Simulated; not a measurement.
BAs: levels along high-symmetry lines

```xyz
4
Lattice="3.3842 0.0000 0.0000 -1.6921 2.9308 0.0000 0.0000 0.0000 5.6004" Properties=species:S:1:pos:R:3 pbc="T T T"
B     0.0000    1.9539    0.0047
B     1.6921    0.9769    2.8049
As    0.0000    1.9539    2.1010
As    1.6921    0.9769    4.9012
```

Atom numbers follow the list: B1, B2, As3, As4.

Conventional cell: a = 3.384 Å, b = 3.384 Å, c = 5.600 Å, α = 90.00°, β = 90.00°, γ = 120.00°. Around B (atom 1) lie 4 As at 2.08 to 2.10 Å. Around As (atom 3) lie 4 B at 2.08 to 2.10 Å.

The cell was built from the wurtzite type and relaxed in the same program, and has space group P6_3mc; it needn't be a known or the stable phase.

Computed with an electronic-structure code, DFT, PBE, all-electron LAPW, scalar-relativistic.

Numerical set-up: a Γ-centred 11×11×6 k mesh, Fermi–Dirac smearing of 0.08 eV, basis error target 0.5 meV/atom, no spin polarisation.

Points in fractions of the reciprocal vectors of this cell: Γ (0, 0, 0), M (0.5, 0, 0), K (0.333, 0.333, 0), A (0, 0, 0.5), L (0.5, 0, 0.5), H (0.333, 0.333, 0.5). The path joins them by straight lines in the order Γ–M–K–Γ–A–L–H–A–L; legs that retrace an earlier one aren't tabulated. Energies are in eV from the top of the valence band.

Task: Is there a gap, and where are the band edges?

Result: 1.15 eV, indirect from Γ to M (0.5, 0, 0).

Task: List the levels between -5 and 4 eV at the symmetry points.

Result: 
Γ: -2.05 (×2), -0.36, 0.00 (×2), 2.08, 2.74 (×2), 3.06
M: -4.16, -3.89, -2.02, 1.15, 3.63
K: -4.70 (×2), -4.46, 1.45
A: -1.24 (×4), 2.78 (×2)
L: -3.30 (×2), -3.26 (×2), 1.75 (×2), 2.80 (×2)
H: -2.76 (×2), 2.70 (×2)

Kohn–Sham gaps of semilocal functionals usually fall short of measured ones.

Cost: the run behind this (4 atoms in its input) needed 1.7 min (wall time) on one thread (processor not recorded). The program was a development build.
